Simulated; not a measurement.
A free-standing honeycomb monolayer of BN at its r2SCAN geometry, run in a PAW code at 4 levels of theory. These are computed values for a spin-unpolarised cell that may be hypothetical; none is a measurement.

The LDA input:
```yaml
crystal:
  lattice:
    - [2.5000670535, 0.0, 0.0]
    - [-1.2500335267, 2.1651215795, 0.0]
    - [0.0, 0.0, 24.6]
  atoms:
    - { symbol: B, position: [0.3333333333, 0.6666666667, 0.3333333333] }
    - { symbol: "N", position: [0.6666666667, 0.3333333333, 0.3333333333] }
  periodic: [true, true, false]
kpoints:
  mp_grid: { grid: [12, 12, 1] }
  band_path:
    path: [[0.0, 0.0, 0.0], [0.5, 0.0, 0.0], [0.3333333333, 0.3333333333, 0.0]]
    npoints: 1
hamiltonian:
  xc: lda
scf:
  occupations: { method: fixed }
  n_extra_bands: 4
output:
  forces: true
  stress: true
  eigenvalues: true
```

Main results, then, where recorded, the levels near the gap in eV from the Fermi energy (columns number the bands from 0), one row a point of the path (Γ, M, K):
```
Crystal: 2 atoms, lattice volume = 133.159 Å³
Symmetry: 12 space group operations
Space group: P-6m2 (ITA 187)
```
```
Basis set: ecut = 420 eV, 2585 PW (Γ)
Bands: 8, of which v1, the nominal top of the filled ones, is band 4 counted from 1 (3 counted from 0)
k-points: 19 of 144 (time reversal used)
Free energy (F): -526.289854 eV
Fermi energy:    -6.104649 eV
--- 2D stress c σ (N/m, compression-positive) ---
       -1.825770       0.000000       0.000000
        0.000000      -1.825770       0.000000
        0.000000       0.000000       0.000000
  P = ½ c Tr σ = -1.8258 N/m
```
```tsv
band_1	band_2	band_3	band_4	band_5	band_6
-5.335	-1.347	-1.347	4.807	5.867	6.488
-8.876	-4.168	-0.926	4.676	9.798	12.515
-8.005	-7.080	0.000	4.577	12.170	13.331
```

The LDA gap is direct at K: 4.58 eV.

Task: In the first input these blocks are replaced (the band path and keys that only write files left aside):
```yaml
kpoints:
  mp_grid: { grid: [9, 9, 1] }
hamiltonian:
  xc: hse06
```
What comes out?

Result:
```
Basis set: ecut = 420 eV, 2585 PW (Γ)
Bands: 8, of which v1, the nominal top of the filled ones, is band 4 counted from 1 (3 counted from 0)
k-points: 12 of 81 (time reversal used)
Exchange kernel: α = 0.2500, screened, ω = 0.2079 Å⁻¹, Wigner–Seitz truncation, v(0) = 1046.5218 eV·Å³, q-mesh 9×9×1
hybrid outer 1: dexx = +3.195e-3 eV, tail = 6.63e-6 eV
hybrid outer 2: dexx = +8.307e-8 eV, tail = 5.98e-9 eV, Δε = 1.08e-3 eV
Free energy (F): -542.533545 eV
Fermi energy:    -6.576200 eV
--- 2D stress c σ (N/m, compression-positive) ---
       -0.712916       0.000000       0.000000
        0.000000      -0.712916       0.000000
        0.000000       0.000000       0.000000
  P = ½ c Tr σ = -0.7129 N/m
```
```tsv
band_1	band_2	band_3	band_4	band_5	band_6
-5.760	-1.589	-1.589	5.671	6.434	7.006
-9.831	-4.633	-0.987	6.159	11.329	13.611
-8.697	-7.983	0.000	6.111	13.631	14.957
```
The HSE06 gap is indirect, 5.67 eV (K to Γ), below the direct gap of 6.11 eV at K. At this geometry HSE06 finds -0.7 N/m, compression counted positive: its own equilibrium area is smaller. The stress of a hybrid is loosely converged here.

Task: In the first input these blocks are replaced (the band path and keys that only write files left aside):
```yaml
kpoints:
  mp_grid: { grid: [9, 9, 1] }
hamiltonian:
  xc: pbe0
```
What comes out?

Result:
```
Basis set: ecut = 420 eV, 2585 PW (Γ)
Bands: 8, of which v1, the nominal top of the filled ones, is band 4 counted from 1 (3 counted from 0)
k-points: 12 of 81 (time reversal used)
Exchange kernel: α = 0.2500, full range, Wigner–Seitz truncation, v(0) = 16766.8357 eV·Å³, q-mesh 9×9×1
hybrid outer 1: dexx = +4.419e-3 eV, tail = 9.90e-6 eV
hybrid outer 2: dexx = +2.528e-7 eV, tail = 5.62e-9 eV, Δε = 2.08e-3 eV
Free energy (F): -542.644029 eV
Fermi energy:    -6.957095 eV
--- 2D stress c σ (N/m, compression-positive) ---
       -0.722044       0.000000       0.000000
        0.000000      -0.722044       0.000000
        0.000000       0.000000       0.000000
  P = ½ c Tr σ = -0.7220 N/m
```
```tsv
band_1	band_2	band_3	band_4	band_5	band_6
-5.800	-1.603	-1.603	6.335	6.961	7.441
-9.869	-4.657	-0.996	6.915	12.101	14.291
-8.735	-8.018	0.000	6.868	14.382	15.712
```
The PBE0 gap is indirect, 6.33 eV (K to Γ), below the direct gap of 6.87 eV at K. The mean in-plane stress is -0.7 N/m (compression positive), so PBE0 would shrink the cell's area. (The program warns that its thresholds are loose for a hybrid's stress.)

Task: In the first input these blocks are replaced (the band path and keys that only write files left aside):
```yaml
kpoints:
  mp_grid: { grid: [9, 9, 1] }
hamiltonian:
  xc: r2scan0
```
What comes out?

Result:
```
Basis set: ecut = 500 eV, 3419 PW (Γ)
Bands: 8, of which v1, the nominal top of the filled ones, is band 4 counted from 1 (3 counted from 0)
k-points: 12 of 81 (time reversal used)
Exchange kernel: α = 0.2500, full range, Wigner–Seitz truncation, v(0) = 16766.8357 eV·Å³, q-mesh 9×9×1
hybrid outer 1: dexx = +1.965e-3 eV, tail = 4.15e-6 eV
hybrid outer 2: dexx = +1.640e-7 eV, tail = 1.65e-8 eV, Δε = 2.68e-3 eV
Free energy (F): -543.866035 eV
Fermi energy:    -7.137870 eV
--- 2D stress c σ (N/m, compression-positive) ---
       -1.673038       0.000000       0.000000
        0.000000      -1.673038       0.000000
        0.000000       0.000000       0.000000
  P = ½ c Tr σ = -1.6730 N/m
```
```tsv
band_1	band_2	band_3	band_4	band_5	band_6
-5.889	-1.585	-1.585	6.700	7.276	7.686
-10.070	-4.713	-0.999	7.321	12.551	14.713
-8.865	-8.196	0.000	7.322	14.828	16.252
```
The r2SCAN0 gap is indirect, 6.70 eV (K to Γ), below the direct gap of 7.32 eV at K. The mean in-plane stress is -1.7 N/m (compression positive), so r2SCAN0 would shrink the cell's area. The stress of a hybrid is loosely converged here.

The hybrids run on coarser meshes, which limits their stresses and small splittings of levels.

Totals of different functionals can't be compared.

The meshes of the hybrids are coarse, so their gaps aren't converged to the digits shown.

For some runs the program warns that the potential is rough where the density is thin, which bears on empty states near the vacuum.

Wall-clock times with 2 atoms in the input: LDA single point, 1.9 s on 2 threads; PBE band structure, 2.6 s on 2 threads; r2SCAN0 single point, 25 s on one NVIDIA H100 GPU, with 2 threads; r2SCAN relaxation, 37 s on one NVIDIA H100 GPU, with 2 threads; PBE0 single point, 42 s on one NVIDIA H100 GPU, with 2 threads; PBE relaxation, 46 s on one NVIDIA H100 GPU, with 2 threads; HSE06 single point, 58 s on one NVIDIA H100 GPU, with 2 threads. They ran on 2 threads of AMD EPYC 7R13 (Zen 3), plus one NVIDIA H100 GPU for 5 of the runs. The times give a sense of scale, and aren't a controlled comparison. The hosts were shared, so the times are rough. The program was a development build.
